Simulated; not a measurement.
Here is a calculation.

input.yaml

```yaml
crystal:
  lattice:
    - [0.0, 2.57696028, 2.57696028]
    - [2.57696028, 0.0, 2.57696028]
    - [2.57696028, 2.57696028, 0.0]
  atoms:
    - { symbol: Ga, position: [0.25, 0.25, 0.25] }
    - { symbol: F, position: [0.0, 0.0, 0.0] }
hamiltonian:
  xc: pbe
  pseudopotentials: { kind: paw }
kpoints:
  mp_grid: { grid: [9, 9, 9] }
scf:
  occupations: { method: fermi_dirac, width: 0.05 }
output:
  forces: true
  stress: true
  eigenvalues: true
  write_density: true
  write_potential: true
  elf: true
  volumetric_format: npy
relax:
  f_tol: 0.01
  max_steps: 40
  cell: { stress_tol: 0.05 }
```

Potentials or basis: built-in PAW.

Command:

```console
$ dft run input.yaml --threads 2 --pin off --max-ram 5632MiB --backend cpu --events-out ev --progress --plain --runs-dir out
```

(1) Predict the relaxed cell.

(2) Predict the band gap on the k mesh.

(3) Predict the relaxed volume.

(4) What does it give for the space group after relaxing (to 0.05 Å)?

Answers

(1) a = 4.024 Å, b = 4.024 Å, c = 4.024 Å, α = 60.00°, β = 60.00°, γ = 60.00°.

(2) 2.42 eV, indirect (least direct gap 2.44 eV).

(3) 23.05 Å³/atom.

(4) F-43m (No. 216).

Caveat: the volume moved by over 15 %; odd divisions of the mesh miss points on the zone boundary, where band edges often lie, so the gap on the mesh can be too wide; the plane-wave basis is chosen anew once the cell has moved, so the energies of steps on either side of that aren't comparable.

A run of the PBE cell relaxation behind this (2 atoms in its input) took 12 s of wall time on 2 threads of Arm Neoverse V2, with a peak memory of 0.32 GiB. The host was shared with other jobs. The program was a development build.
